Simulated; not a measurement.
Theory: DFT PBE, scalar-relativistic, plane waves, PAW. Several structures of MgBeS3 were relaxed, and the powder pattern of one of them was computed from 10° to 70° in 2θ (λ = 1.5406 Å; lines under 1 % are left out).

Cu Kα1 powder pattern (kinematic, no thermal factors).
```tsv
2θ (°)	relative intensity
19.14	26
19.41	6
24.65	7
25.13	21
25.53	3
25.91	19
27.77	11
28.88	1
29.05	39
29.54	100
29.87	21
30.66	59
31.13	52
32.31	52
33.19	41
33.21	26
33.49	90
33.59	10
33.93	65
34.42	2
34.51	25
35.38	3
35.65	24
35.93	44
37.56	2
38.20	18
38.84	15
38.87	14
39.42	2
39.93	5
40.14	2
41.09	9
41.96	9
42.44	15
42.93	20
43.21	17
43.61	2
44.02	3
44.10	12
44.55	3
44.62	6
44.99	3
45.18	7
45.46	2
45.87	6
46.15	10
46.65	16
47.37	6
48.33	24
49.13	22
49.38	14
49.71	17
50.04	48
50.54	4
51.23	27
51.59	3
52.07	4
52.10	2
52.44	2
52.48	2
52.62	1
52.69	11
52.78	3
53.05	2
53.07	6
53.83	1
53.93	1
53.98	2
54.26	5
54.59	9
55.03	17
55.05	3
55.30	7
55.77	8
56.28	24
56.87	12
57.37	3
58.02	3
58.11	7
58.86	5
59.20	8
59.75	14
59.77	2
59.84	12
59.98	9
60.23	2
60.78	1
60.78	1
60.85	8
60.88	9
61.31	5
61.60	5
61.62	1
61.77	7
61.82	8
62.00	4
62.05	3
62.12	1
62.17	3
62.26	13
62.42	2
62.53	1
62.83	2
62.98	5
63.29	3
63.29	2
63.63	3
63.84	3
63.88	4
64.00	2
64.61	2
64.92	5
64.99	1
65.06	1
65.16	2
65.58	2
66.40	2
66.54	6
66.87	2
67.62	2
67.89	5
68.75	1
69.01	3
69.53	1
69.67	5
69.71	3
```

**Question.** Which structure gives it?
A.

Space group P1 (No. 1). a = 3.650 Å, b = 5.212 Å, c = 9.367 Å, α = 88.83°, β = 81.64°, γ = 87.64°
```csv
atom,site,symmetry,x,y,z
Mg,1a,1,0.1004,0.0777,0.9655
Mg,1a,1,0.2729,0.0910,0.4554
Be,1a,1,0.4342,0.6068,0.2214
Be,1a,1,0.7184,0.5132,0.6968
S,1a,1,0.3757,0.9871,0.1995
S,1a,1,0.6495,0.7514,0.8776
S,1a,1,0.8789,0.4885,0.3496
S,1a,1,0.2276,0.2911,0.6965
S,1a,1,0.7727,0.7635,0.5150
S,1a,1,0.5696,0.4297,0.0227
```

B.

Space group Pm-3m (No. 221). a = 4.392 Å, b = 4.392 Å, c = 4.392 Å, α = 90.00°, β = 90.00°, γ = 90.00°
```csv
atom,site,symmetry,x,y,z
Mg,1b,m-3m,0.5000,0.5000,0.5000
Be,1a,m-3m,0.0000,0.0000,0.0000
S,3d,4/mm.m,0.5000,0.0000,0.0000
```

C.

Space group R-3m:H (No. 166). a = 5.716 Å, b = 5.716 Å, c = 9.048 Å, α = 90.00°, β = 90.00°, γ = 120.00°
```json
{"atom": "Mg", "site": "3a", "symmetry": "-3m", "x": "0.0000", "y": "0.0000", "z": "0.0000"}
{"atom": "Be", "site": "3b", "symmetry": "-3m", "x": "0.3333", "y": "0.6667", "z": "0.1667"}
{"atom": "S", "site": "9e", "symmetry": ".2/m", "x": "0.0000", "y": "0.5000", "z": "0.0000"}
```

**Answer.** A. Its strongest line, at 2θ = 29.54°, has d = λ/(2 sin θ) = 3.021 Å and is the (1 1 0) reflection of the conventional P1 cell with a = 3.650 Å, b = 5.212 Å, c = 9.367 Å, α = 88.8°, β = 81.6°, γ = 87.6°. The others have their strongest lines at 35.4° (B); 37.6° (C).

The cells needn't be stable.
